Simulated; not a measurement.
A crystal relaxed with r2SCAN has space group Fm-3m (No. 225) and a = 5.067 Å.

```json
{"atom": "Xx", "site": "4a", "x": "0.0000", "y": "0.0000", "z": "0.0000"}
{"atom": "O", "site": "8c", "x": "0.2500", "y": "0.7500", "z": "0.7500"}
```

The r2SCAN gap is indirect, 0.84 eV (W to Γ), below the direct gap of 2.27 eV at Γ. With HSE06 the valence top lies at W and the conduction bottom at Γ, 1.68 eV higher; the smallest vertical gap, at Γ, is 3.17 eV. Meshes: r2SCAN 8×8×8, HSE06 6×6×6. r2SCAN's ε∞ is 5.0 in all directions.

Task: Which element is Xx?
A. Pb
B. Sn
C. C
D. Ti

Result: B. Xx is Sn: SnO2 built on the fluorite prototype. Around Sn lie 8 O at 2.19 Å; around O lie 4 Sn at 2.19 Å.

The cell comes from a prototype generator: it can be a known phase or a hypothetical one. Spin polarisation is off.

No spin-orbit coupling is included; it can move band edges with weight on the heavy atoms by tenths of an eV.

The meshes of the hybrids are coarse, so their gaps aren't converged to the digits shown.

Timing: 8 timed runs behind this (inputs of 3 atoms) took 0.8 to 51 s of wall time each (median 5.8 s), on 2 threads of Arm Neoverse V1. Among them: r2SCAN single point, 2 s; r2SCAN relaxation, 7 s; HSE06 single point, 43 s. This isn't a like-for-like benchmark. The hosts were shared with other jobs. The program was a development build.
